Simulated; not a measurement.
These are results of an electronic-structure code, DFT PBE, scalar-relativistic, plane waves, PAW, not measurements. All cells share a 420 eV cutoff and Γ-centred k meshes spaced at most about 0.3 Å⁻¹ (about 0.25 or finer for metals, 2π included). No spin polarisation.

Formation energies are uncorrected and refer to the elements' standard structures at the same level (F₂ as a molecule).

All energies are static (0 K, no zero-point motion). Only the structures computed here compete, so a lower one can exist. Spin–orbit coupling, which can matter for Hf and Ta, is left out. The cell is a metal run without spin; a magnetic state may lie lower.

A search for Hf₃Ta₂F gave 5 distinct relaxed structures. Coordination counts Hf or Ta atoms around F (for each partner element, those within 1.25 times its shortest distance or 1.15 times the sum of covalent radii, where it is the nearest in units of that sum or under 1.3). Cells relaxed within their symmetry can be saddle points.

Problem. What is the best candidate for Hf₃Ta₂F?

Solution. The one with space group P-3m1 (No. 164), reached from: NaNi2O3 type (P-3m1). It has a = 3.129 Å, c = 13.164 Å, 18.6 Å³/atom, no gap on the mesh. Around Hf on a site of symmetry 3m lie 3 F at 2.51 Å, 3 Ta at 2.99 Å and 6 Hf at 3.13 Å; around Hf on a site of symmetry -3m lie 6 Ta at 3.05 Å and 6 Hf at 3.13 Å; Ta has 6 Hf at 2.99–3.05 Å and 6 Ta at 3.13 Å; F is surrounded by 6 Hf at 2.51 Å and 6 F at 3.13 Å. Its energy over the elements is −0.35 eV/atom. Whether it is stable depends on the other phases of the system, which aren't compared here. An observed structure of this formula, if there is one, may be missing.

```
Hf Ta F
1.0
     3.12883    0.00000    0.00000
    -1.56442    2.70965    0.00000
     0.00000    0.00000   13.16433
Hf Ta F
3 2 1
Direct
  0.33333 0.66667 0.13248
  0.00000 0.00000 0.50000
  0.66667 0.33333 0.86752
  0.33333 0.66667 0.68691
  0.66667 0.33333 0.31309
  0.00000 0.00000 0.00000
```

Problem. How much higher is the P-6m2 structure with 19.4 Å³/atom and coordination F 5 (reached from: Sr2AlGa3 type (P-6m2))?

Solution. 0.40 eV/atom. It has no gap on its mesh.

Problem. How much higher is the R-3m structure with 18.9 Å³/atom and coordination F 6 (reached from: Tb2FeCo3 type (R-3m))?

Solution. 146 meV/atom. It has no gap on its mesh.
